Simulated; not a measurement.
Theory: DFT PBE, scalar-relativistic, plane waves, PAW. Settings: cutoff 420 eV, Γ-centred meshes spaced at most about 0.3 Å⁻¹, and about 0.25 Å⁻¹ or finer for metals (2π included), Gaussian smearing. No spin polarisation.

These are static total energies at zero pressure.

Two forms of SbS5 were relaxed alike.

A.

```
Sb S
1.0
     3.45325    1.99374    3.57622
    -3.45325    1.99374    3.57622
     0.00000   -3.98747    3.57622
Sb S
1 5
Direct
  0.50000 0.50000 0.50000
  0.50000 0.50000 0.00000
  0.21569 0.21569 0.21569
  0.00000 0.50000 0.50000
  0.50000 0.00000 0.50000
  0.78431 0.78431 0.78431
```

B.

```
Sb S
1.0
     6.55967    0.00000    0.00000
    -3.27983    5.68084    0.00000
     0.00000    0.00000    3.22434
Sb S
1 5
Direct
  0.00000 0.00000 0.00000
  0.33333 0.66667 0.00000
  0.66667 0.33333 0.00000
  0.50000 0.00000 0.50000
  0.50000 0.50000 0.50000
  0.00000 0.50000 0.50000
```

Question: Which form is favoured at zero pressure, and by what margin per atom?

Answer: A is lower, by 0.50 eV/atom. A has space group R-3m (No. 166), 24.6 Å³/atom and no gap on its mesh; B has space group P6/mmm (No. 191), 20.0 Å³/atom and no gap. Counting S atoms around Sb (those within 1.25 times the shortest such distance or 1.15 times the sum of covalent radii, 1.27 where that leaves under three; a plus sign parts nearer from farther groups; the shortest distance is added where it exceeds 1.18 times the sum of covalent radii), A has Sb 6+2 and B has Sb 18 from 3.7 Å. A holds S–S nets (shortest 2.36 Å); in B the shortest S–S distance is 2.49 Å, near bonding range too. The lower one is the more open, so pressure narrows the difference. Even the lower one lies +0.25 eV/atom against the reference forms of the elements (uncorrected), so neither is stable at this level. In A, around Sb lie 6 S at 2.68 Å and 2 S at 3.05 Å; around S on a site of symmetry 2/m lie 2 S at 2.36 Å and 2 Sb at 2.68 Å; S on a site of symmetry 3m is surrounded by 3 S at 2.36 Å and 1 Sb at 3.05 Å. In B, Sb is surrounded by 2 Sb at 3.22 Å and 18 S at 3.65–3.79 Å; S on a site of symmetry -6m2 has 6 S at 2.49 Å; around S on a site of symmetry mmm lie 4 S at 2.49 Å, 6 S at 3.22–3.28 Å and 4 Sb at 3.65 Å. Both come from invented guesses.

Spin–orbit coupling, which can matter for Sb, is left out. In R-3m, P6/mmm an odd number of electrons in the primitive cell allows no gap without spin; a larger cell or a magnetic state could open one. Cells relaxed within their symmetry can be saddle points.
